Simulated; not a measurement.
## PF2 (Fm-3m)

All numbers below come from DFT PBE+D3(BJ), scalar-relativistic, plane waves, PAW.

Settings: cutoff 420 eV, Γ-centred mesh 16×16×16 on the computed 3-atom cell, Gaussian smearing of 0.10 eV; no spin polarisation.

The structure is relaxed at this level of theory with its symmetry kept, and needn't be the ground state of this composition.

Space group Fm-3m (No. 225), cubic, a = 5.352 Å. P is surrounded by 8 F at 2.32 Å (long contacts); F is surrounded by 4 P at 2.32 Å and 6 F at 2.68 Å (long contacts).

| Quantity | Value |
| --- | --- |
| Volume per atom | 12.77 Å³ |
| Kohn–Sham band gap | none (metal) |
| Density of states at the Fermi level | 1.8 states/eV per cell |
| Orbital (Löwdin) character within 0.5 eV of the Fermi level | P 3p 77 %, F 2p 17 % |
| Bader charge by site (e) | P (1 in the cell) 1.27, F (2 in the cell) -0.63 |

Spin polarisation was left out, and a magnetic state may lie lower.

Another cell of PF2 relaxed alike, in P6/mmm, lies 0.36 eV/atom lower, so this cell isn't the stable form at this level.

The cell was found from a structure generator's guess, not taken from experiment. Löwdin shares on free-atom orbitals overweight diffuse shells.

Wall times with 3 atoms in the input, where recorded: PBE+D3(BJ) cell relaxation (2 runs), 14 to 47 s each; PBE+D3(BJ) single point, 37 s. They ran on one thread of Intel Xeon at 2.7 GHz. Each time covers all that its run computed. The hosts were shared, so the times are rough. The program was a development build.
